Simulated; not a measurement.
Structure optimisation: carbon, fcc

Level of theory: DFT, PBE, plane waves (420 eV) with PAW, scalar-relativistic.

k-point mesh 18×18×18, Fermi-Dirac smearing 0.1 eV, no spin polarisation. Cell and atoms relax.

Starting structure:

```xyz
1
Lattice="0.0000 1.4900 1.4900 1.4900 0.0000 1.4900 1.4900 1.4900 0.0000" Properties=species:S:1:pos:R:3 pbc="T T T"
C     0.0000    0.0000    0.0000
```

Task: What cell does the relaxation end in?

Result: Fm-3m with a = 3.082 Å; 7.32 Å³ per atom against 6.62 at the start (10.7 %).

Task: How much energy does the relaxation gain?

Result: 37.8 meV per atom.

Time and hardware: the PBE relaxation behind this needed 9.9 s on one thread (processor not recorded). The program was a development build.
